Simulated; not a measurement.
# Relaxing nickel (dhcp)

Computed with DFT, revPBE, plane waves (420 eV) with PAW, scalar-relativistic. The PAW files were generated under PBE, with cores re-solved for the functional.

k-point mesh 14×14×4, Fermi-Dirac smearing 0.05 eV, starting moments 0.80 ×4 μB. Cell and atoms relax.

Starting structure:

```yaml
crystal:
  lattice:
    - [2.49176, 0.00000, 0.00000]
    - [-1.24588, 2.15792, 0.00000]
    - [0.00000, 0.00000, 8.13807]
  atoms:
    - { symbol: Ni, position: [0.00000, 0.00000, 0.00000] }
    - { symbol: Ni, position: [0.00000, 0.00000, 0.50000] }
    - { symbol: Ni, position: [0.33333, 0.66667, 0.25000] }
    - { symbol: Ni, position: [0.66667, 0.33333, 0.75000] }
```

The pressure at the start is 3.5 GPa. By how much does the volume change?

From 10.94 to 11.15 Å³ per atom, 1.9 %. The final cell has a = 2.506 Å, c = 8.201 Å (c/a = 3.273).

How much energy does the relaxation gain?

2.3 meV per atom.

Path of the relaxation (the plane waves are chosen anew near the end, which can shift the energy a little):

```json
{"step": "0", "E − E(final) (meV/atom)": "2.25", "V (Å³/atom)": "10.940", "P (GPa)": "3.53", "max force (eV/Å)": "0.000"}
{"step": "1", "E − E(final) (meV/atom)": "0.62", "V (Å³/atom)": "11.040", "P (GPa)": "1.77", "max force (eV/Å)": "0.000"}
{"step": "2", "E − E(final) (meV/atom)": "0.08", "V (Å³/atom)": "11.143", "P (GPa)": "0.05", "max force (eV/Å)": "0.000"}
{"step": "3", "E − E(final) (meV/atom)": "0.08", "V (Å³/atom)": "11.146", "P (GPa)": "0.00", "max force (eV/Å)": "0.000"}
{"step": "4", "E − E(final) (meV/atom)": "0.00", "V (Å³/atom)": "11.146", "P (GPa)": "-0.02", "max force (eV/Å)": "0.000"}
```

Which magnetic state does it end in?

ferromagnetic, net 0.67 μB per atom; moments 0.71 ×4 μB.

Timing: the revPBE relaxation behind this (4 atoms in its input) took 55 s on 2 threads (processor not recorded). The program was a development build.
